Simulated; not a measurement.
**ZnO: a single-point run**

Aim: a sound single-point run of ZnO. The structure is shown as the input types it. The cell is built on a prototype (h-MgO type) and needn't be the phase found in nature.

Method: density functional or hybrid calculation with the settings of its input, plane waves (as first typed).

3 further runs of the same task are left out: 3 that didn't finish.

### Step 1. The system as given

The structure is hexagonal, space group P6_3/mmc (No. 194). Conventional cell: a = 3.417 Å, b = 3.417 Å, c = 4.478 Å, α = 90.00°, β = 90.00°, γ = 120.00°. Zn (site symmetry -6m2) is surrounded by 5 O at 1.97 to 2.24 Å. O (site symmetry -6m2) has 5 Zn at 1.97 to 2.24 Å as nearest neighbours.

Coordinates:

```xyz
4
Lattice="3.4165 0.0000 0.0000 -1.7083 2.9588 0.0000 0.0000 0.0000 4.4776" Properties=species:S:1:pos:R:3 pbc="T T T"
Zn    0.0000    1.9725    1.1194
Zn    1.7083    0.9863    3.3582
O     1.7083    0.9863    1.1194
O     0.0000    1.9725    3.3582
```

### Step 2. The calculation

input.yaml reads:

```yaml
crystal:
  lattice:
    - [3.4165334633, 0.0, 0.0]
    - [-1.7082667316, 2.9588047721, 0.0]
    - [0.0, 0.0, 4.4775676713]
  atoms:
    - { symbol: Zn, position: [0.3333333333, 0.6666666667, 0.25] }
    - { symbol: Zn, position: [0.6666666667, 0.3333333333, 0.75] }
    - { symbol: O, position: [0.6666666667, 0.3333333333, 0.25] }
    - { symbol: O, position: [0.3333333333, 0.6666666667, 0.75] }
kpoints:
  mp_grid: { grid: [6, 6, 4] }
hamiltonian:
  xc: pbe
scf:
  occupations: { method: cold, width: 4 }
  n_extra_bands: 5
output:
  forces: true
  stress: true
  eigenvalues: true
```

On the command line:

```console
$ dft run input.yaml --threads 4 --pin off --max-ram 3686MiB --backend cpu --events-out ev --progress --plain --runs-dir out
```

**Question.** How will this run end, and is anything wrong with its input?

The run converged and reported no error. That alone doesn't make the input a sound one.

Look at the input: scf.occupations.method is cold; scf.occupations.width is 4. The width is far wider than usual, so occupations near the Fermi level are blurred and the entropy term grows.

The test: delete scf.occupations.width (the default then holds) and set scf.occupations.method to fixed.

Of two timed runs behind this (inputs of 4 atoms), the shorter needed 0.5 s of wall time and the longer 0.53 s, on 4 threads of Arm Neoverse V2. Of these: PBE single point, 0.53 s. The hosts were shared, so the times are rough. The program was a development build.
